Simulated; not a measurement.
**FeBiO₃ under strain — contact hyperfine fields**

Cell: a diffraction structure from the COD, relaxed with PBE at fixed cell and then changed (z compressed by 2 %, ions relaxed).

```yaml
crystal:
  lattice:
    - [5.57690, 0.00000, 0.00000]
    - [-2.78835, 4.82991, 0.00000]
    - [-0.00005, -3.21919, 4.52513]
  atoms:
    - { symbol: Fe, position: [0.68942, 0.81834, 0.78982] }
    - { symbol: Fe, position: [0.18943, 0.81834, 0.28982] }
    - { symbol: Bi, position: [0.91817, 0.27581, 0.47604] }
    - { symbol: Bi, position: [0.41815, 0.27581, 0.97604] }
    - { symbol: O, position: [0.97660, 0.79248, 0.59990] }
    - { symbol: O, position: [0.52541, 0.94147, 0.59986] }
    - { symbol: O, position: [0.47656, 0.94147, 0.09986] }
    - { symbol: O, position: [0.37638, 0.34130, 0.59985] }
    - { symbol: O, position: [0.02541, 0.34129, 0.09986] }
    - { symbol: O, position: [0.87638, 0.79247, 0.09990] }
```

Atom numbers follow the list; atoms alike are taken as one site, whose name carries the number of the first.

Computed with an electronic-structure code: DFT, PBE, plane waves and PAW, scalar-relativistic, collinear spin, 420 eV cutoff, Γ-centred 7×8×7 k-points, Fermi–Dirac smearing 0.02 eV. Start moments as typed (μB): 5 on each Fe, none on the rest. The program fits them to the shells of the files, so those used differ somewhat.

B_c = (2μ₀/3)μB(ρ↑ − ρ↓), with the spin density averaged over the Thomson radius around the nucleus, 7.77 T per e/Å³, positive along the up direction of the run. The valence column is what the valence and semicore waves of the PAW files give as listed; the rest comes from solving these waves and the inner shells again in each spin's potential.

**Question.** What moments and contact fields does each site carry?

**Answer.** The cell's net moment is 0.00 μB. One atom of each set is listed; on Fe, Bi and O some atoms of the set carry the same values with the opposite sign.

```
site  atom  m (μB)  B_c (T)  valence column (T)  rest (T)
  Fe     1    3.44    -33.7                36.8     -70.6
  Bi     3    0.00      8.4                 8.4       0.0
   O     5    0.07      0.7                 1.6      -0.8
```

On Fe the field amounts to -9.8 T per μB of the site's moment: core polarisation sets it against the moment.

The moments were started parallel, and the run ended with some of them reversed. The magnetic order is the one that the run reached from its start moments, not necessarily the measured one. Spin–orbit coupling is left out, which matters on Bi. Semilocal functionals underestimate core polarisation, so for a given moment the contact field on a magnetic ion comes out too small, by up to a factor of two. Orbital and dipolar fields are left out; they are small for half-filled shells and for d³ or d⁸ ions in regular octahedra, but can rival the contact field on other open-shell ions. Fields under about 2 T can be off by more than a tenth.

Timing: the run behind this (10 atoms in its input) needed 6.4 min on 4 threads of Intel Xeon Platinum 8488C (Sapphire Rapids), with a peak memory of 3.2 GiB. Command: `dft run input.yaml --threads 4 --pin off --max-ram 8192MiB --backend cpu --events-out ev --progress --plain --runs-dir out`. The host was shared with other jobs. The program was a development build.
